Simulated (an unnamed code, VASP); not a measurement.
# InP (InP(110)): VASP beside the unnamed code, part 2 of 3

Wanted: the spread between two codes on one cell, functional and k mesh. The structure shown is the end of the VASP relaxation below.

VASP 6.6.1 and the unnamed code.

So far: The structure; VASP: relaxation, PBE.

## 3. The unnamed code: single point, PBE

Level of this step: the unnamed code beside VASP: Kohn-Sham DFT, plane waves, PBE (unnamed code).

The unnamed code runs on its default PAW (the set named soft_2) files.

The same cell, functional, mesh and smearing now go to the unnamed code, which takes its cutoff from its data sets.

Input file input.yaml:

```yaml
crystal:
  lattice:
    - [4.28420128, 0.0, 0.0]
    - [0.0, 6.05877555, 0.0]
    - [0.0, 0.0, 32.86370275]
  atoms:
    - { symbol: In, position: [0.0, 0.05732596, 0.25732291] }
    - { symbol: In, position: [0.5, 0.48719955, 0.30405812] }
    - { symbol: In, position: [0.0, 0.99201565, 0.37252426] }
    - { symbol: In, position: [0.5, 0.49144552, 0.43513894] }
    - { symbol: In, position: [0.0, 0.99476017, 0.5] }
    - { symbol: In, position: [0.5, 0.49144552, 0.56486106] }
    - { symbol: In, position: [0.0, 0.99201565, 0.62747574] }
    - { symbol: In, position: [0.5, 0.48719955, 0.69594188] }
    - { symbol: In, position: [0.0, 0.05732596, 0.74267709] }
    - { symbol: P, position: [0.0, 0.73467729, 0.30814872] }
    - { symbol: P, position: [0.5, 0.26235861, 0.23629405] }
    - { symbol: P, position: [0.0, 0.73946217, 0.43621305] }
    - { symbol: P, position: [0.5, 0.24169932, 0.37044194] }
    - { symbol: P, position: [0.0, 0.73946217, 0.56378695] }
    - { symbol: P, position: [0.5, 0.24287166, 0.5] }
    - { symbol: P, position: [0.0, 0.73467729, 0.69185128] }
    - { symbol: P, position: [0.5, 0.24169932, 0.62955806] }
    - { symbol: P, position: [0.5, 0.26235861, 0.76370595] }
hamiltonian:
  xc: pbe
  pseudopotentials: { kind: paw }
kpoints:
  mp_grid: { grid: [6, 4, 1] }
scf:
  occupations: { method: gaussian, width: 0.03 }
  n_extra_bands: 8
efield:
  axis: 3
  dipole_correction: true
  ramp_width: 0.04
output:
  forces: true
  eigenvalues: true
```

Run with:

```
dft run input.yaml --threads 8 --pin off --max-ram 18432MiB --backend cpu --events-out ev --progress --plain --runs-dir out
```

Numbers of over 12 decimals in the logs are rounded to 6 here.

What it wrote:

```text
scf.n_extra_bands = 8 over 81 filled bands (N_el = 162.0): the run solves 89 bands
Engine: dft, aarch64-unknown-linux-gnu
Pseudopotentials: kind: paw
Pseudopotential: In, paw, valence charge 13, recommended cutoff 420 eV (normal), In.paw
Pseudopotential: P, paw, valence charge 5, recommended cutoff 420 eV (normal), P.paw
Functional definition: PBE
  parameter kappa = 0.804
  parameter beta = 0.066725
  exchange = pbe_x(kappa = kappa, mu = beta*pi^2/3)
  correlation = pbe_c(beta = beta)
Crystal: 18 atoms, lattice volume = 853.044 Å³
Basis set: ecut = 420 eV, 16679 PW (Γ), exchange–correlation on 60×90×450 points (8 copies of the dense FFT grid, shifted against one another)
Bands: 89, of which v1, the nominal top of the filled ones, is band 81 counted from 1 (80 counted from 0)
Symmetry: 2 space group operations
k-points: 12 of 24 (time reversal used)
Non-local potential: In, projectors of the file, l = 0: 2, l = 1: 2, l = 2: 2, l = 3: 2
Non-local potential: P, projectors of the file, l = 0: 2, l = 1: 2, l = 2: 2
PAW form: soft (Blöchl's): semilocal exchange-correlation on the pseudo side does not see the compensation charge
PAW one-centre angular grid: In, 590 points (default); XC on 64 Gauss nodes
PAW one-centre angular grid: P, 110 points (default); XC on 64 Gauss nodes
Initial density: superposition of atomic densities (neutral atoms: chi_scale 0, normalization atom), corrected by the library's trained network
Initial wavefunctions: pseudopotential atomic-orbital guess
Functional: x = pbe(κ = 0.804, μ = 0.219515), c = pbe(β = 0.066725)
SCF iter   1: F=—  HF=-57184.072703 eV  |F-HF|=—  |Δ(HF+E_count)|=         —  Δρ=1.60e-3  dr2=8.13e-2  ethr=1.77e-3  p=0.000 e·Å  D=6.05e-14 V/Å  ΔV_dip=-0.00 eV  dr2_dipole=2.19e-8  V_vac-E_F(+/−)=4.87/4.87 eV  ⟨swp⟩=8.4  Hψ=5180  notcnv=0
efield: sawtooth ramp at fractional position 0.9800 (placed from the atoms, in the widest stretch of the axis that holds none; the zero of the levels goes with the place), width 0.0400; the density the first Hamiltonian is built on has a dipole p = 0.000 e·Å; the dipole correction subtracts the counter field D = 6.05e-14 V/Å, which shifts the + side's vacuum level by -0.00 eV against the − side's; the planar-averaged density in the ramp window peaks in size at 9.9e-6 e/Å³
preconditioner: auto → Resta (q_TF=auto, 2.068 Å⁻¹)  ε∞=2.8  [insulator: Δε(μ)=0.690 eV  Ē_g=11.964 eV  σ=0.030 eV  W_gap=1.00  n_scr=132 (ndim 8)  ℏωp=16.2 eV  f_vac=0.408  D(μ)=0.00/eV (n_scr^D=0)  ε∞_Penn≈2.8  vacuum switching on, ρ_ref=1.0e-2 e/Å³]
SCF iter   2: F=—  HF=-57184.067230 eV  |F-HF|=—  |Δ(HF+E_count)|=   5.47e-3  Δρ=8.91e-4  dr2=5.36e-2  ethr=5.02e-5  p=0.000 e·Å  D=2.24e-5 V/Å  ΔV_dip=-0.00 eV  dr2_dipole=9.14e-8  V_vac-E_F(+/−)=5.02/5.03 eV  ⟨swp⟩=3.7  Hψ=2436  notcnv=0  defer=25
SCF iter   3: F=—  HF=-57184.062876 eV  |F-HF|=—  |Δ(HF+E_count)|=   4.35e-3  Δρ=5.02e-4  dr2=5.36e-3  ethr=3.31e-5  p=-0.000 e·Å  D=-4.58e-6 V/Å  ΔV_dip=0.00 eV  dr2_dipole=1.16e-8  V_vac-E_F(+/−)=4.89/4.89 eV  ⟨swp⟩=2.9  Hψ=1346  notcnv=0  defer=25
SCF iter   4: F=—  HF=-57184.063633 eV  |F-HF|=—  |Δ(HF+E_count)|=   7.57e-4  Δρ=1.96e-4  dr2=7.94e-4  ethr=3.31e-6  p=0.000 e·Å  D=6.81e-6 V/Å  ΔV_dip=-0.00 eV  dr2_dipole=2.62e-8  V_vac-E_F(+/−)=4.88/4.88 eV  ⟨swp⟩=2.0  Hψ=1285  notcnv=0  defer=25
SCF iter   5: F=—  HF=-57184.063901 eV  |F-HF|=—  |Δ(HF+E_count)|=   2.68e-4  Δρ=8.22e-5  dr2=1.87e-4  ethr=4.90e-7  p=-0.000 e·Å  D=-1.69e-5 V/Å  ΔV_dip=0.00 eV  dr2_dipole=1.18e-7  V_vac-E_F(+/−)=4.87/4.87 eV  ⟨swp⟩=2.1  Hψ=1487  notcnv=0  defer=25
SCF iter   6: F=—  HF=-57184.063950 eV  |F-HF|=—  |Δ(HF+E_count)|=   4.97e-5  Δρ=2.92e-5  dr2=1.18e-5  ethr=1.16e-7  p=0.000 e·Å  D=2.49e-5 V/Å  ΔV_dip=-0.00 eV  dr2_dipole=2.32e-7  V_vac-E_F(+/−)=4.87/4.87 eV  ⟨swp⟩=2.2  Hψ=1429  notcnv=0  defer=25
SCF iter   7: F=—  HF=-57184.063753 eV  |F-HF|=—  |Δ(HF+E_count)|=   1.97e-4  Δρ=1.02e-5  dr2=3.21e-6  ethr=7.29e-9  p=-0.000 e·Å  D=-7.82e-5 V/Å  ΔV_dip=0.00 eV  dr2_dipole=2.14e-6  V_vac-E_F(+/−)=4.87/4.87 eV  ⟨swp⟩=2.8  Hψ=2027  notcnv=0  defer=25
SCF iter   8: F=—  HF=-57184.063755 eV  |F-HF|=—  |Δ(HF+E_count)|=   1.78e-6  Δρ=5.96e-6  dr2=3.04e-6  ethr=1.98e-9  p=0.000 e·Å  D=9.52e-5 V/Å  ΔV_dip=-0.00 eV  dr2_dipole=3.08e-6  V_vac-E_F(+/−)=4.87/4.87 eV  ⟨swp⟩=2.0  Hψ=1409  notcnv=0  defer=25
SCF iter   9: F=—  HF=-57184.063755 eV  |F-HF|=—  |Δ(HF+E_count)|=   7.38e-8  Δρ=3.01e-6  dr2=5.13e-7  ethr=1.88e-9  p=0.000 e·Å  D=3.48e-5 V/Å  ΔV_dip=-0.00 eV  dr2_dipole=4.22e-7  V_vac-E_F(+/−)=4.87/4.87 eV  ⟨swp⟩=2.0  Hψ=1223  notcnv=0  defer=25
SCF iter  10: F=-57184.063755 eV  HF=-57184.063755 eV  |F-HF|=4.65e-8  |Δ(HF+E_count)|=   5.60e-8  Δρ=1.02e-6  dr2=3.92e-8  ethr=6.17e-11  p=0.000 e·Å  D=1.05e-5 V/Å  ΔV_dip=-0.00 eV  dr2_dipole=3.47e-8  V_vac-E_F(+/−)=4.87/4.87 eV  ⟨swp⟩=11.1  Hψ=5246  notcnv=0
SCF 1 converged in 10 iterations: F = -57184.063755 eV  dr2 = 3.92e-8
  greatest PAW one-centre occupation: 0.982 electrons in one spin orbital (limit 2), on the In atom at site 8 (counted from 0), in its partial waves of l = 2
SCF converged after 10 iterations
Free energy (F): -57184.063755 eV
Harris-Foulkes:  -57184.063755 eV  (|F-HF|=4.65e-8)
Internal energy: -57184.063755 eV  (E = F + TS)
E sigma→0 (E₀):  -57184.063755 eV
Fermi energy:    1.593074 eV
Dipole field:    D = -0.000111 V/Å  (p = -0.000523 e·Å, saw-weighted, corrected)
Work function:   Φ+ = 4.8713 eV   Φ− = 4.8676 eV
Levels:          The Fermi level and band energies are counted from a zero that moves with the ramp; work functions are not
--- Per-component energies (eV) ---
  E_band       = -1363.411251
  E_kinetic    = 2795.496340
  E_local      = -106495.504723  (includes V_loc(G=0)·N_el)
  E_nonlocal   = 3609.841725
  E_hartree    = 51477.450684
  E_xc         = -2478.033719
  E_vxc        = -1423.118703  (∫ρ·V_xc dr)
  E_paw        = -42522.720727  (= ΣΔE_a)
  E_vpaw       = -2805.030686  (= ΣTr[D̂ρ^β])
  E_aug_tail   = 0.000255  (compensation charges beyond the density's cutoff)
  E_efield     = 0.000000  (sawtooth field / dipole correction)
  E_vefield    = 0.000000  (∫n·V_field dr)
  E_ewald      = 36429.406410
  E_smearing   = -0.000000  (= −TS)
  E_closure    = -0.000000  (closes the sum)
  Σ components = -57184.063755   (vs F -57184.063755, Δ=0.00e0)
--- Forces (eV/Å), atoms counted from 1 ---
  atom   1  In     0.00000000     0.02102759     0.00747398
  atom   2  In     0.00000000     0.02522899     0.02186747
  atom   3  In     0.00000000    -0.00583352     0.01000311
  atom   4  In     0.00000000    -0.00632438    -0.00828136
  atom   5  In     0.00000000    -0.00737345    -0.00003750
  atom   6  In     0.00000000    -0.00631709     0.00820049
  atom   7  In     0.00000000    -0.00582896    -0.01008936
  atom   8  In     0.00000000     0.02521871    -0.02194380
  atom   9  In     0.00000000     0.02097982    -0.00749439
  atom  10  P      0.00000000     0.03466982    -0.02767051
  atom  11  P      0.00000000    -0.04945570     0.17005774
  atom  12  P      0.00000000     0.00513957    -0.01301318
  atom  13  P      0.00000000     0.00117673     0.03709927
  atom  14  P      0.00000000     0.00513680     0.01310164
  atom  15  P      0.00000000    -0.04382265     0.00004367
  atom  16  P      0.00000000     0.03467718     0.02777513
  atom  17  P      0.00000000     0.00117651    -0.03698392
  atom  18  P      0.00000000    -0.04947135    -0.17002532
  max |Σ_I F_I| component: 8.31e-5 eV/Å
--- Band table (eV; the first three rows and the last of 12) ---
  k-point 0: bands = [... 77 lower, 1.1026, 1.1273, 1.1477, 1.2221, 1.9640, 2.5908, 3.0536, 3.1582, ... 4 higher]
  k-point 1: bands = [... 77 lower, 0.8002, 0.8005, 0.9302, 0.9630, 2.7757, 2.8078, 2.9658, 2.9787, ... 4 higher]
  k-point 2: bands = [... 77 lower, 0.4087, 0.4428, 0.6532, 0.6581, 2.5760, 2.6405, 2.8753, 2.9485, ... 4 higher]
  k-point 11: bands = [... 77 lower, 0.2694, 0.3632, 0.6233, 0.7426, 2.5724, 2.9914, 3.0161, 3.8089, ... 4 higher]
```

Wall time 34 s (8 threads of Arm Neoverse N1, shared host); peak memory 3.1 GiB.

In the SCF lines HF is the Harris–Foulkes energy and dr2 the Hartree energy of the density residual, in eV; the loop may stop once dr2 is under the threshold and the program's other checks hold. Hψ counts applications of the Hamiltonian.

## 4. Comparison

Known differences besides the potentials themselves: the data sets hold 162 valence electrons in the unnamed code (default PAW (the set named soft_2) files) and 72 in VASP; the cutoff is 420 eV in the unnamed code and 320 eV in VASP (PREC = Normal, projectors in real space); VASP leaves aspherical gradient terms in its spheres out (LASPH is not set), the unnamed code keeps them. Total energies have different zeros and are not compared.

Compared:

```tsv
quantity	unnamed code	VASP	difference
gap on the k mesh (eV)	0.742	0.777	-0.035
```

At this near-relaxed geometry the largest component of a force difference is 144 meV/Å. A gap on the mesh is an upper bound, since the band edges may lie between its points. VASP's last cycles still show a density residual of 2e-02, so its state may not be settled.

## 5. Further runs

Further runs change the set-up of one program: the unnamed code's method, potentials or start, or VASP's data sets, cutoff or form of LDA. The table gives the unnamed code less VASP for each quantity, since a change that brings one quantity closer may part another.

```tsv
run	r.m.s. force difference (meV/Å)	gap on the k mesh (eV)
as above	33	-0.035
The unnamed code's larger PAW set (cutoff 620 eV)	33	-0.035
norm-conserving potentials (cutoff 952 eV)	31	-0.039
```

Wall times of the further runs, in the table's order: the unnamed code 1.9 min and the unnamed code 2.3 min, on 8 threads of Arm Neoverse N1, shared host.

## 6. VASP: band structure, PBE

The same path points are solved in both programs, so levels can be compared one by one.

Input file INCAR:

```
SYSTEM = InP
PREC = Normal
ENCUT = 320
EDIFF = 1E-06
NELM = 120
ISMEAR = 0
SIGMA = 0.03
LREAL = Auto
ALGO = Fast
GGA = PE
NBANDS = 54
LORBIT = 11
LWAVE = .FALSE.
LCHARG = .TRUE.
KPAR = 2
IDIPOL = 3
LDIPOL = .TRUE.
DIPOL = 0.5 0.5 0.5
LVHAR = .TRUE.
LVACPOTAV = .TRUE.
NEDOS = 1500
```

Input file POSCAR:

```
InP
1.0
    4.2842012783      0.0000000000      0.0000000000
    0.0000000000      6.0587755518      0.0000000000
    0.0000000000      0.0000000000     32.8637027480
In P
9 9
Direct
    0.0000000000      0.0573259629      0.2573229051
    0.5000000000      0.4871995496      0.3040581189
    0.0000000000      0.9920156550      0.3725242606
    0.5000000000      0.4914455226      0.4351389377
    0.0000000000      0.9947601723      0.5000000000
    0.5000000000      0.4914455226      0.5648610623
    0.0000000000      0.9920156550      0.6274757394
    0.5000000000      0.4871995496      0.6959418811
    0.0000000000      0.0573259629      0.7426770949
    0.0000000000      0.7346772939      0.3081487243
    0.5000000000      0.2623586077      0.2362940515
    0.0000000000      0.7394621723      0.4362130472
    0.5000000000      0.2416993182      0.3704419390
    0.0000000000      0.7394621723      0.5637869528
    0.5000000000      0.2428716633      0.5000000000
    0.0000000000      0.7346772939      0.6918512757
    0.5000000000      0.2416993182      0.6295580610
    0.5000000000      0.2623586077      0.7637059485
```

Input file KPOINTS:

```
Automatic mesh
0
Gamma
6 4 1
0 0 0
```

Input file KPOINTS_OPT:

```
Line mode
14
Line-mode
Reciprocal
  0.00000000   0.00000000   0.00000000 GAMMA
  0.50000000   0.00000000   0.00000000 X

  0.50000000   0.00000000   0.00000000 X
  0.50000000   0.50000000   0.00000000 S

  0.50000000   0.50000000   0.00000000 S
  0.00000000   0.50000000   0.00000000 Y

  0.00000000   0.50000000   0.00000000 Y
  0.00000000   0.00000000   0.00000000 GAMMA

  0.00000000   0.00000000   0.00000000 GAMMA
  0.50000000   0.50000000   0.00000000 S
```

The projector-augmented-wave data sets are In and P (PBE family, release 64).

Run with:

```
mpirun -np 4 vasp_std
```

What it wrote:

```text
[banner, memory and clock lines left out]
running    4 mpi-ranks, on    1 nodes
[...]
LDA part: xc-table for (Slater+PW92), standard interpolation
 POSCAR, INCAR and KPOINTS ok, starting setup
[...]
entering main loop
       N       E                     dE             d eps       ncg     rms          rms(c)
DAV:   1     0.299090352133E+03    0.29909E+03   -0.17741E+04  1312   0.671E+02
DAV:   2    -0.365795384193E+02   -0.33567E+03   -0.32320E+03  1698   0.145E+02
DAV:   3    -0.754468449038E+02   -0.38867E+02   -0.38380E+02  1592   0.508E+01
DAV:   4    -0.771967527608E+02   -0.17499E+01   -0.17436E+01  1792   0.125E+01
[...]
RMM:  21    -0.732166592480E+02    0.81297E-05   -0.33685E-04  2523   0.332E-02    0.696E-02
RMM:  22    -0.732166618957E+02   -0.26477E-05   -0.43405E-06  1544   0.527E-03    0.568E-02
RMM:  23    -0.732166620163E+02   -0.12056E-06   -0.23016E-06  1232   0.421E-03
|                                                                             |
[...]
|     workfunction values.                                                    |
|                                                                             |

   1 F= -.73216662E+02 E0= -.73216662E+02  d E =-.126152E-11
 Start KPOINTS_OPT (optional k-point list driver)
k-point batch [1-12\70]
       N       E                     dE             ncg
DAV:   1     0.309819762869E+03   -0.62864E+04     1296
DAV:   2    -0.354916969096E+04   -0.38590E+04     1694
DAV:   3    -0.399417868396E+04   -0.44501E+03     1576
DAV:   4    -0.401389916058E+04   -0.19720E+02     1832
[...]
DAV:   8    -0.401447699995E+04   -0.72573E-04     1800
DAV:   9    -0.401447700316E+04   -0.32053E-05     1384
DAV:  10    -0.401447700336E+04   -0.19826E-06     1024
[...]
k-point batch [61-70\70]
       N       E                     dE             ncg
DAV:   1     0.376091557446E+03   -0.11186E+05     1080
DAV:   2    -0.282693973361E+04   -0.32030E+04     1450
DAV:   3    -0.317979490479E+04   -0.35286E+03     1328
DAV:   4    -0.319459138722E+04   -0.14796E+02     1496
[...]
DAV:   8    -0.319509051348E+04   -0.61326E-04     1504
DAV:   9    -0.319509051582E+04   -0.23462E-05     1116
DAV:  10    -0.319509051598E+04   -0.15903E-06     1000
```

Hardware: 4 MPI ranks of Intel Xeon Platinum 8488C (Sapphire Rapids), shared host.

OUTCAR, selected parts (step 6):

```text
  Total       -5.7325996     -3.3921851     -0.4779547      0.0000000      0.0000000      0.0000000
  in kB      -10.7669071     -6.3711657     -0.8976894      0.0000000      0.0000000      0.0000000
  external PRESSURE =      -6.0119207 kB  Pullay stress =       0.0000000 kB

 POSITION                                       TOTAL-FORCE (eV/Angst)
 -----------------------------------------------------------------------------------
      0.00000      0.34733      8.45658        -0.000000     -0.001208      0.002835
      2.14210      2.95183      9.99248         0.000000      0.010660      0.013771
      0.00000      6.01040     12.24253        -0.000000      0.008709      0.010651
      2.14210      2.97756     14.30028        -0.000000     -0.000678     -0.005786
      0.00000      6.02703     16.43185        -0.000000     -0.001039      0.000000
      2.14210      2.97756     18.56343        -0.000000     -0.000678      0.005786
      0.00000      6.01040     20.62118        -0.000000      0.008709     -0.010651
      2.14210      2.95183     22.87123         0.000000      0.010660     -0.013771
      0.00000      0.34733     24.40712        -0.000000     -0.001208     -0.002835
      0.00000      4.45124     10.12691        -0.000000     -0.009250     -0.002731
      2.14210      1.58957      7.76550        -0.000000      0.013559      0.025361
      0.00000      4.48024     14.33558        -0.000000     -0.000579     -0.010403
      2.14210      1.46440     12.17409        -0.000000     -0.011336      0.006044
      0.00000      4.48024     18.52813        -0.000000     -0.000579      0.010403
[...]
-----------------------------------------------------------------------------------
    total drift:                                0.000000      0.001145      0.000002

  FREE ENERGIE OF THE ION-ELECTRON SYSTEM (eV)
  ---------------------------------------------------
  free  energy   TOTEN  =       -73.2166620163 eV

  energy  without entropy=      -73.2166620163  energy(sigma->0) =      -73.21666202

[... 2 parts as in an earlier step ...]

[... 1 further part left out ...]
[key lines of the parts left out:]
E-fermi :  -0.3150
```

(Continued in part 3 of 3.)

[Lines on the potential files, build, host, timing and source positions are cut from VASP's logs without a mark.]

[Logs are printed without paths, hosts, clocks, repeated set-up lines and the standing remarks that a program may print on its own settings, such as how far it seeks lower states.]

[Hosts, paths, dates, database ids (printed as entryN), source tags and the programs' standing remarks are cut or masked in the printed files.]
